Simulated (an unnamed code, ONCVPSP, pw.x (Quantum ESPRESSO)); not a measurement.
## From atom to crystal: ONCV potential for Co (Z = 27)

| Property | Result |
| --- | --- |
| Element | cobalt (Co) |
| Generator | ONCVPSP 4.0.1.1 (patched build) |
| Type | optimised norm-conserving Vanderbilt (ONCV) |
| Functional | PBE |
| Relativity | scalar-relativistic |
| Frozen core | [Ar] |
| Valence charge | 9 |
| Reference configuration | 3d7 4s2 |
| Partial waves | 4s: rc 2.10 bohr, ncon 4, nbas 8, qcut 3.2 1/bohr, 2 projectors, debl 2.8 Ha; p scattering state at 0.12 Ha: rc 2.30 bohr, ncon 4, nbas 7, qcut 3.1 1/bohr, 2 projectors, debl 0.8 Ha; 3d: rc 1.50 bohr, ncon 4, nbas 8, qcut 10.7 1/bohr, 2 projectors, debl 2.6 Ha; f scattering state at 0.31 Ha: rc 2.15 bohr, ncon 3, nbas 6, qcut 4.6 1/bohr, 2 projectors, debl 3.9 Ha |
| Local potential | polynomial inside 1.05 bohr (lpopt 5, dvloc0 3 Ha) |
| Core correction | Teter function, fcfact 3.6, rcfact 1 |

In the p channel the program set the typed energies aside and used 0.050, 0.850 Ha.

Atomic tests: cutoffs needed: 45 Ha and 50 Ha (the cutoffs (Ha) at which the residual kinetic energy of the hardest occupied pseudo-wave falls to 1 and 0.1 mHa per electron); ghost test: no bound ghost flagged; GHOST(+) flagged for s at 18.3 eV, p at 67.6 eV, f at 124.7 eV; configuration tests: 1 of 4 tests not solved or not reliable.

Crystal test: bcc Co in pw.x 7.5, no spin, 17³ k-points, Fermi–Dirac smearing 0.01 Ry, cutoffs 115/460 Ry. The reference is all-electron LAPW (unnamed code) with the same functional, mesh and smearing; V0 and B0 come from Birch–Murnaghan fits to the pressures at five volumes. Errors are pseudo minus all-electron; Δ is the rms difference of the E(V) curves that follow from these fits, minima aligned, over ±6 % about the mean V0. Mesh and smearing are coarse, so the numbers serve the comparison and aren't converged zero-temperature values; the lattice is a test structure that the element need not adopt. Spin polarisation and strong correlation are left out, which matters for this element.

```tsv
V (Å³/atom)	P all-electron (GPa)	P pseudo (GPa)
10.087	13.21	12.51
10.353	6.01	5.41
10.618	-0.22	-0.75
10.883	-5.61	-6.09
11.149	-10.27	-10.72
```

All-electron: a0 = 2.768 Å (V0 = 10.61 Å³/atom), B0 = 232.6 GPa.

Pseudopotential: mean pressure error (GPa): -0.55; a0 (Å): 2.766; a0 error (%): -0.08; B0 error (%): +0.0; Δ (meV/atom): 1.3. The generator flags a localised state at positive energy (s at 18 eV). Atomic configuration tests: 1 of 4 tests not solved or not reliable.

**Question.** At the middle volume, how do free energy and pressure move when the wave cutoff is lowered (ecutrho kept at four times it)?

**Answer.**

```tsv
cutoff (Ry)	shift of F (meV/atom)	shift of P (GPa)
52	+23307.1	-1056.03
69	+4042.0	-345.28
92	+112.3	-20.55
```

The run at the middle volume (165 k-points, 8 iterations) took about 54 s on one core of a shared host (Neoverse-N1, 64 threads, 124 GiB, load 58).
